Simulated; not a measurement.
Level of theory: DFT PBE, scalar-relativistic, plane waves, PAW. Settings: cutoff 420 eV, Γ-centred meshes spaced at most about 0.3 Å⁻¹, and about 0.25 Å⁻¹ or finer for metals (2π included), Gaussian smearing. No spin polarisation.

All energies are static (0 K, no zero-point motion).

Two forms of Mo2Ru3 were relaxed alike.

A.

```xyz
10
Lattice="2.7507 0.0000 0.0000 -1.3753 2.3822 0.0000 0.0000 0.0000 22.3434" Properties=species:S:1:pos:R:3 pbc="T T T"
Mo    0.0000    0.0000   20.1161
Mo    0.0000    0.0000    2.2273
Mo    0.0000    1.5881    4.6990
Mo    0.0000    1.5881   17.6444
Ru    0.0000    0.0000    6.8820
Ru    0.0000    0.0000   11.1717
Ru    0.0000    0.0000   15.4614
Ru    0.0000    1.5881    0.0000
Ru    0.0000    1.5881    9.0532
Ru    0.0000    1.5881   13.2902
```

B.

```xyz
10
Lattice="2.7606 0.0000 0.0000 -1.3803 2.3907 0.0000 0.0000 0.0000 22.0739" Properties=species:S:1:pos:R:3 pbc="T T T"
Mo    0.0000    0.0000    4.3515
Mo    0.0000    0.0000    8.8090
Mo    0.0000    0.0000   13.2649
Mo    0.0000    0.0000   17.7223
Ru    0.0000    0.0000    0.0000
Ru    0.0000    1.5938    2.1390
Ru    0.0000    1.5938    6.5873
Ru    0.0000    1.5938   11.0369
Ru    0.0000    1.5938   15.4866
Ru    0.0000    1.5938   19.9348
```

Question: Which arrangement of the elements on these sites is preferred, and by what margin?

Answer: B is lower, by 51 meV/atom. The two share one framework of sites and differ in which element sits where. A has Mo and Ru ordered on hcp sites, space group P-6m2 (No. 187), 14.6 Å³/atom and no gap on its mesh; B has Mo and Ru ordered on hcp sites, space group P-6m2 (No. 187), 14.6 Å³/atom and no gap. Counting all near atoms (those within 1.25 times the shortest distance at each site), A and B both have Mo 12, Ru 12. Even the lower one lies +0.06 eV/atom against the reference forms of the elements (uncorrected), so neither is stable at this level. Both come from invented guesses. Shaken at random and relaxed again, B came back.
